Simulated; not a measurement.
The calculation used DFT PBE, scalar-relativistic, plane waves, PAW. Cutoff 420 eV, Γ-centred meshes of about 0.25 Å⁻¹ or finer for metals and 0.3 Å⁻¹ for insulators (2π included), Gaussian smearing. No spin polarisation.

These relaxed cells of AlIn7 both derive from the fcc lattice, more or less distorted, and differ in how Al and In are arranged on its sites.

Cell 1.

```xyz
8
Lattice="0.0000 4.7194 4.7194 4.7194 0.0000 4.7194 4.7194 4.7194 0.0000" Properties=species:S:1:pos:R:3 pbc="T T T"
Al    4.7194    4.7194    4.7194
In    0.0000    2.3597    2.3597
In    4.7194    2.3597    2.3597
In    2.3597    0.0000    2.3597
In    2.3597    4.7194    2.3597
In    2.3597    2.3597    0.0000
In    2.3597    2.3597    4.7194
In    0.0000    0.0000    0.0000
```

Cell 2.

```xyz
8
Lattice="3.2346 0.0000 0.0000 0.0000 3.2346 0.0000 0.0000 0.0000 20.0948" Properties=species:S:1:pos:R:3 pbc="T T T"
Al    0.0000    0.0000    0.0000
In    1.6173    1.6173    7.4403
In    0.0000    0.0000   10.0474
In    1.6173    1.6173   12.6545
In    1.6173    1.6173   17.9343
In    0.0000    0.0000   15.2900
In    1.6173    1.6173    2.1605
In    0.0000    0.0000    4.8049
```

Question: Which ordering is lower in energy, and by how much?

Answer: Cell 2 (P4/mmm) is lower; cell 1 (Fm-3m) lies 20 meV/atom higher. Cell 2, 26.3 Å³/atom, no gap on its mesh: Al is surrounded by 8 In at 3.15 Å and 4 Al at 3.23 Å; In on a site of symmetry 4mm has 4 In at 3.23 Å and 8 In at 3.47–3.49 Å; In on a site of symmetry 4/mmm is surrounded by 4 In at 3.23 Å and 8 In at 3.47 Å; In on a second site of symmetry 4mm is surrounded by 4 Al at 3.15 Å, 4 In at 3.23 Å and 4 In at 3.50 Å; 1 more site not described. Cell 1, 26.3 Å³/atom, no gap on its mesh: Al has 12 In at 3.34 Å; In on a site of symmetry mmm has 10 In at 3.34 Å and 2 Al at 3.34 Å; In on a site of symmetry m-3m is surrounded by 12 In at 3.34 Å. Another cell of the search lies lower still, by 19 meV/atom.

For metals, differences of a few meV/atom aren't resolved. Cells relaxed within their symmetry can be saddle points. Other orderings may lie lower.

Time and hardware: 3 of the runs behind this (PBE cell relaxation; inputs of 8 to 16 atoms) took 93 s to 20 min of wall time each, on one thread of AMD EPYC (Zen 3). Launch command: `dft run input.yaml --threads 1 --pin off --max-ram 2560MiB --backend cpu --events-out ev --progress --plain --runs-dir out`. The hosts were shared, and the program was a development build.
